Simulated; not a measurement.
Computed with DFT PBE, scalar-relativistic, plane waves, PAW. Settings: cutoff 420 eV, Γ-centred meshes spaced at most about 0.3 Å⁻¹, and about 0.25 Å⁻¹ or finer for metals (2π included), Gaussian smearing. No spin polarisation.

These are static total energies at zero pressure.

Compare these two cells of Ta₃Si₃N, each relaxed at this level.

A.

```
Ta Si N
1.0
     6.85821    0.00000    0.00000
    -3.42911    5.93939    0.00000
     0.00000    0.00000    2.76896
Ta Si N
3 3 1
Direct
  0.24685 0.00000 0.00000
  0.75315 0.75315 0.00000
  0.00000 0.24685 0.00000
  0.00000 0.58701 0.50000
  0.58701 0.00000 0.50000
  0.41299 0.41299 0.50000
  0.00000 0.00000 0.50000
```

B.

```
Ta Si N
1.0
     5.39561    0.00000    0.00000
    -2.69781    4.67274    0.00000
     0.00000    0.00000    4.06924
Ta Si N
3 3 1
Direct
  0.33333 0.66667 0.50000
  0.66667 0.33333 0.50000
  0.00000 0.00000 0.50000
  0.35610 0.00000 0.00000
  0.00000 0.35610 0.00000
  0.64390 0.64390 0.00000
  0.00000 0.00000 0.00000
```

**Question.** Which would you expect to be lower, and how large is the difference?

**Answer.** B is lower, by 125 meV/atom. A has space group P-62m (No. 189), 16.1 Å³/atom and no gap on its mesh; B has space group P-62m (No. 189), 14.7 Å³/atom and no gap. Counting Si or Ta atoms around N (for each partner element, those within 1.25 times its shortest distance or 1.15 times the sum of covalent radii, where it is the nearest in units of that sum or under 1.3; a plus sign parts groups by distance over the sum of covalent radii), A has N 6 and B has N 2+3. The denser one is the lower, and pressure would at first widen the difference. In A, around Ta lie 2 N at 2.19 Å, 6 Si at 2.71–2.83 Å and 4 Ta at 2.77–2.93 Å; Si has 6 Ta at 2.71–2.83 Å, 2 Si at 2.77 Å and 1 N at 2.83 Å; around N lie 6 Ta at 2.19 Å, 2 N at 2.77 Å and 3 Si at 2.83 Å. In B, Ta on a site of symmetry -6 is surrounded by 6 Si at 2.68 Å and 6 Ta at 3.12 Å; Si is surrounded by 1 N at 1.92 Å and 6 Ta at 2.68–2.80 Å; N has 3 Si at 1.92 Å and 2 Ta at 2.03 Å; 1 more site not described. Both come from invented guesses. The lowest form computed isn't among them: it has space group R3m (No. 160), 14.2 Å³/atom and lies 56 meV/atom below the best shown.

Spin–orbit coupling, which can matter for Ta, is left out. Cells relaxed within their symmetry can be saddle points. Some candidate types were left out of the draw beforehand, so a known form may be missing.
